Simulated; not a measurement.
## Nb2MoN3 under compression: one row to predict

The cell was found from a proposed guess, not taken from experiment.

Method: DFT PBE, scalar-relativistic, plane waves, PAW. Settings of the last relaxation (6-atom cell): 420 eV, 6×6×10 k points, Gaussian smearing of 0.10 eV, no spin polarisation.

```xyz
6
Lattice="5.0835 0.0000 0.0000 -2.5417 4.4024 0.0000 0.0000 0.0000 2.8622" Properties=species:S:1:pos:R:3 pbc="T T T"
Nb    0.0000    2.9349    0.0000
Nb    2.5417    1.4675    0.0000
Mo    0.0000    0.0000    0.0000
N     1.6898    0.0000    1.4311
N     1.6968    2.9390    1.4311
N    -0.8449    1.4634    1.4311
```

The cell was set to several volumes, with shape and atoms relaxed at each where symmetry leaves them free. Pressure is positive in compression, and energies count from the lowest row. No row has a gap on its mesh.

```tsv
row	V (Å³/atom)	P (GPa)	ΔE (meV/atom)
1	9.395	54.43	194.1
2	9.715	37.34	102.8
3	10.035	?	?
4	10.356	10.48	10.1
5	10.676	-0.02	0.0
6	10.996	-8.94	9.2
7	11.316	-16.52	34.9
8	11.743	-24.85	90.6
```

Problem. Find B = −V·ΔP/ΔV from rows 4 and 6 and from rows 1 and 2, and from the two its slope B′ and its value B0 at zero pressure.

Solution. Rows 4 and 6 give −(10.356 + 10.996)/2 × (-8.94 − (10.48))/(10.996 − 10.356) = 323.9 GPa at a mean pressure of 0.77 GPa. Rows 1 and 2 give −(9.395 + 9.715)/2 × (37.34 − (54.43))/(9.715 − 9.395) = 510.3 GPa at a mean pressure of 45.89 GPa. So B′ = (510.3 − 323.9)/(45.89 − (0.77)) = 4.13 and B0 = 323.9 − 4.13 × (0.77) = 320.7 GPa. A third-order Birch–Murnaghan fit to all the energies gives B0 = 322.1 GPa and B′ = 4.4.

Problem. Estimate the pressure and energy of row 3.

Solution. From row 5, V0 = 10.676 × (1 + (-0.02)/320.7) = 10.675 Å³/atom. Murnaghan's form P = (B0/B′)·[(V0/V)^B′ − 1] gives (320.7/4.13) × [(10.675/10.035)^4.13 − 1] = 22.59 GPa; the computed pressure is 22.82 GPa, so the estimate is off by -0.23 GPa. The work of compression from row 4, with the mean of the two pressures, gives ΔE = 10.1 + (22.59 + 10.48)/2 × (10.356 − 10.035)/160.2 × 1000 = 43.2 meV/atom (1 eV/Å³ = 160.2 GPa); the computed value is 43.1 meV/atom.

All volumes keep the k mesh of the relaxed cell. A later test with randomly moved atoms came back to the same energy, though modes that don't fit the test's cell weren't probed.

Wall time of the runs with 6 atoms in the input, where recorded: PBE cell relaxation (2 runs), 21 to 29 s each; PBE fixed-volume relaxation (7 runs), 31 to 40 s each. They ran on one thread of Intel Xeon Platinum 8488C (Sapphire Rapids). Launch command: `dft run input.yaml --threads 1 --pin off --max-ram 2560MiB --backend cpu --events-out ev --progress --plain --runs-dir out`. This isn't a like-for-like benchmark. The hosts were shared, so the times are rough. The program was a development build.
